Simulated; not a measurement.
Level of theory: DFT PBE, scalar-relativistic, plane waves, PAW. All cells share a 420 eV cutoff and Γ-centred k meshes spaced at most about 0.3 Å⁻¹ (about 0.25 or finer for metals, 2π included). No spin polarisation.

Temperature and zero-point effects are left out.

Compare these two cells of Hf3GeRu, each relaxed at this level.

A.

```cif
data_structure
_symmetry_space_group_name_H-M 'Pm-3m'
_symmetry_Int_Tables_number 221
_cell_length_a 4.9450
_cell_length_b 4.9450
_cell_length_c 4.9450
_cell_angle_alpha 90.000
_cell_angle_beta 90.000
_cell_angle_gamma 90.000
_cell_volume 120.92
loop_
_atom_site_label
_atom_site_type_symbol
_atom_site_symmetry_multiplicity
_atom_site_Wyckoff_symbol
_atom_site_fract_x
_atom_site_fract_y
_atom_site_fract_z
_atom_site_occupancy
Hf1 Hf 3 d 0.50000 0.00000 0.00000 1
Ge1 Ge 1 b 0.50000 0.50000 0.50000 1
Ru1 Ru 1 a 0.00000 0.00000 0.00000 1
```

B.

```cif
data_structure
_symmetry_space_group_name_H-M 'Pm-3m'
_symmetry_Int_Tables_number 221
_cell_length_a 4.8678
_cell_length_b 4.8678
_cell_length_c 4.8678
_cell_angle_alpha 90.000
_cell_angle_beta 90.000
_cell_angle_gamma 90.000
_cell_volume 115.34
loop_
_atom_site_label
_atom_site_type_symbol
_atom_site_symmetry_multiplicity
_atom_site_Wyckoff_symbol
_atom_site_fract_x
_atom_site_fract_y
_atom_site_fract_z
_atom_site_occupancy
Hf1 Hf 3 d 0.00000 0.00000 0.50000 1
Ge1 Ge 1 a 0.00000 0.00000 0.00000 1
Ru1 Ru 1 b 0.50000 0.50000 0.50000 1
```

Task: Which placement of the atoms is lower in energy, and by how much?

Result: A is lower, by 0.43 eV/atom. The two share one framework of sites and differ in which element sits where. A has the antiperovskite type, space group Pm-3m (No. 221), 24.2 Å³/atom and no gap on its mesh; B has the antiperovskite type, space group Pm-3m (No. 221), 23.1 Å³/atom and no gap. Counting Hf or Ru atoms around Ge (for each partner element, those within 1.25 times its shortest distance or 1.15 times the sum of covalent radii, where it is the nearest in units of that sum or under 1.3; the shortest distance is added where it is long for a bond), A has Ge 12 from 3.5 Å and B has Ge 6. The lower one is the more open, so pressure narrows the difference. Even the lower one lies +0.33 eV/atom against the reference forms of the elements (uncorrected), so neither is stable at this level. In A, Hf has 2 Ru at 2.47 Å, 4 Ge at 3.50 Å and 8 Hf at 3.50 Å; around Ge lie 12 Hf at 3.50 Å; Ru has 6 Hf at 2.47 Å. In B, Hf has 2 Ge at 2.43 Å, 4 Ru at 3.44 Å and 8 Hf at 3.44 Å; Ge is surrounded by 6 Hf at 2.43 Å; around Ru lie 12 Hf at 3.44 Å. Both come from invented guesses. The lowest form computed isn't among them: it has space group P6_3/mmc (No. 194), 20.8 Å³/atom and lies 167 meV/atom below the best shown.

These runs have no spin–orbit coupling, which can matter for Hf.
